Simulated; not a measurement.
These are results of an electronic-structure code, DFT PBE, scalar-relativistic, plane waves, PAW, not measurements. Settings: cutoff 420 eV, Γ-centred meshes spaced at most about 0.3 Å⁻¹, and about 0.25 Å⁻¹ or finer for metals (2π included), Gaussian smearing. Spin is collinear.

These are static total energies at zero pressure.

Two forms of Al2NF3 were relaxed alike.

1. (parallel moments up to 0.8 μB)

```cif
data_structure
_symmetry_space_group_name_H-M 'P-3m1'
_symmetry_Int_Tables_number 164
_cell_length_a 4.5834
_cell_length_b 4.5834
_cell_length_c 4.3158
_cell_angle_alpha 90.000
_cell_angle_beta 90.000
_cell_angle_gamma 120.000
_cell_volume 78.52
loop_
_atom_site_label
_atom_site_type_symbol
_atom_site_symmetry_multiplicity
_atom_site_Wyckoff_symbol
_atom_site_fract_x
_atom_site_fract_y
_atom_site_fract_z
_atom_site_occupancy
Al1 Al 2 d 0.33333 0.66667 0.72628 1
N1 N 1 b 0.00000 0.00000 0.50000 1
F1 F 3 e 0.00000 0.50000 0.00000 1
```

2. (parallel moments up to 0.5 μB)

```cif
data_structure
_symmetry_space_group_name_H-M 'P3m1'
_symmetry_Int_Tables_number 156
_cell_length_a 3.0233
_cell_length_b 3.0233
_cell_length_c 10.1744
_cell_angle_alpha 90.000
_cell_angle_beta 90.000
_cell_angle_gamma 120.000
_cell_volume 80.54
loop_
_atom_site_label
_atom_site_type_symbol
_atom_site_symmetry_multiplicity
_atom_site_Wyckoff_symbol
_atom_site_fract_x
_atom_site_fract_y
_atom_site_fract_z
_atom_site_occupancy
Al1 Al 1 b 0.33333 0.66667 0.73037 1
Al2 Al 1 b 0.33333 0.66667 0.23588 1
N1 N 1 a 0.00000 0.00000 0.67023 1
F1 F 1 c 0.66667 0.33333 0.35215 1
F2 F 1 c 0.66667 0.33333 0.12577 1
F3 F 1 a 0.00000 0.00000 0.88560 1
```

Problem. Which form is favoured at zero pressure, and by what margin per atom?

Solution. Cell 2 is lower, by 0.32 eV/atom. Cell 1 has space group P-3m1 (No. 164), 13.1 Å³/atom and no gap on its mesh; cell 2 has space group P3m1 (No. 156), 13.4 Å³/atom and no gap. Counting F or N atoms around Al (for each partner element, those within 1.25 times its shortest distance or 1.15 times the sum of covalent radii, where it is the nearest in units of that sum or under 1.3; a slash parts the counts of unlike sites), cell 1 has Al 3 and cell 2 has Al 3/6. Both come from invented guesses. The lowest form computed isn't among them: it has space group P-3m1 (No. 164), 9.2 Å³/atom and lies 0.33 eV/atom below the best shown.

No dispersion correction is applied, so the spacing and binding between layers, chains or molecules are poorly described (P-3m1, P3m1), and this can change margins and order among such cells. The zero gap of P-3m1, P3m1 may come from the functional, which often closes small gaps. Another magnetic order may lie lower. Cells relaxed within their symmetry can be saddle points. Some candidate types were left out of the draw beforehand, so a known form may be missing.
